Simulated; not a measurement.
## ZrCu₅: reading a single point

```
CELL_PARAMETERS angstrom
2.43103 4.33969 0.06910
-2.54278 4.40420 0.07935
-0.00807 0.06748 3.99418
ATOMIC_POSITIONS crystal
Cu 0.52446 0.47935 0.54226
Cu 0.46992 0.00998 0.52209
Cu 0.00136 0.50892 0.53732
Zr 0.98707 0.01952 0.02114
Cu 0.35680 0.32047 0.98677
Cu 0.67337 0.67395 0.01532
```

Single point with r2SCAN, spin-orbit coupling. Cutoff 500 eV, PAW datasets, 4×4×5 (shifted by 0, 0, 0.5 steps) k mesh, methfessel-paxton filling (width 0.1495 eV).

The state carries no moments; the state need not be the lowest.

Electronic structure: It is a metal, with about 4.6 states/eV a cell as the mean within 0.25 eV of the Fermi level, mostly Zr d (43 %), Cu d (24 %) and Cu s (16 %).
Forces: The largest is on Cu5: 2.26 eV/Å, components (-0.54, -0.42, 2.16). It makes 149° with the line to a nearest neighbour, Cu1 at 2.24 Å, pointing away from it.
Stress: The pressure is -5.4 GPa (compression positive), so with the atoms held at these fractions the cell would first shrink; the forces are large, so a full relaxation may end otherwise. The principal stresses -8.6, -5.8, -1.9 GPa differ, so its shape would change too.
Charges: Bader charges in e: Zr +1.65, Cu -0.39 to -0.28. In the mean Zr gives up most and Cu takes most.

Origin: a cell with some sites substituted, so it need not be a known compound. Caveats: the k mesh is coarse if the cell is a metal; atoms or cell far from equilibrium.

The run behind this (6 atoms in its input) took 41 min (wall time) on 2 threads (processor not recorded). The program was a development build.
